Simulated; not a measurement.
The guess for Mg₅O was proposed by analogy with related compounds (P-3m1, No. 164). Its size is a guess.

```cif
data_structure
_symmetry_space_group_name_H-M 'P-3m1'
_symmetry_Int_Tables_number 164
_cell_length_a 3.1000
_cell_length_b 3.1000
_cell_length_c 24.4000
_cell_angle_alpha 90.000
_cell_angle_beta 90.000
_cell_angle_gamma 120.000
_cell_volume 203.07
loop_
_atom_site_label
_atom_site_type_symbol
_atom_site_symmetry_multiplicity
_atom_site_Wyckoff_symbol
_atom_site_fract_x
_atom_site_fract_y
_atom_site_fract_z
_atom_site_occupancy
Mg1 Mg 1 a 0.00000 0.00000 0.00000 1
Mg2 Mg 2 d 0.66667 0.33333 0.90200 1
Mg3 Mg 2 d 0.33333 0.66667 0.80100 1
Mg4 Mg 2 c 0.00000 0.00000 0.70100 1
Mg5 Mg 1 b 0.00000 0.00000 0.50000 1
Mg6 Mg 2 d 0.66667 0.33333 0.60000 1
O1 O 2 d 0.66667 0.33333 0.04900 1
```

Method: DFT PBE, scalar-relativistic, plane waves, PAW. Cutoff 420 eV, Gaussian smearing, Γ-centred meshes. Cell and atoms relax first on a coarse mesh, the cell is then made exact in the group found at 0.06 to 0.08 Å, and last on a converged mesh; the steps can't lower the symmetry of their start. No spin polarisation.

A guess keeps its type if space group and coordination stay and the shape of the cell changes little (axis ratios within about 15 %, angles within 6°); the volume may change.

Q: Will the relaxed cell still be of the starting type?

A: It keeps its type. The symmetry stays P-3m1 (No. 164). The volume per atom grows by 7.8 %, from 16.9 to 18.2 Å³. The shortest distance goes from 2.15 Å (Mg–O) to 2.17 Å (Mg–O). The ratio c/a of the conventional cell changes by a factor of 1.05. Counting neighbours within 15 % of an atom's shortest distance, the start has Mg 3/6/12, O 6 and the end Mg 3/6/12, O 6.

Formation energies are uncorrected and refer to the elements' standard structures at the same level (O₂ as a molecule).

Q: At what energy does it end?

A: −0.81 eV/atom. It lies below the elements, which doesn't yet make it stable against other compounds or structures.

The last run used a 12×12×2 mesh (in the run's order of axes) for its 12-atom cell and Gaussian smearing of 0.10 eV. A later test with randomly moved atoms came back to the same energy, though modes that don't fit the test's cell weren't probed.

In counts of neighbours, a slash parts the counts of unlike sites.

Wall time of the runs with 12 atoms in the input, where recorded: PBE single point (2 runs), 9.8 to 9.9 s each; PBE cell relaxation (2 runs), 12 to 58 s each. They ran on one thread of Intel Xeon 6975P-C (Granite Rapids). Launch command: `dft run input.yaml --threads 1 --pin off --max-ram 2560MiB --backend cpu --events-out ev --progress --plain --runs-dir out`. This isn't a like-for-like benchmark. The hosts were shared, and the program was a development build.
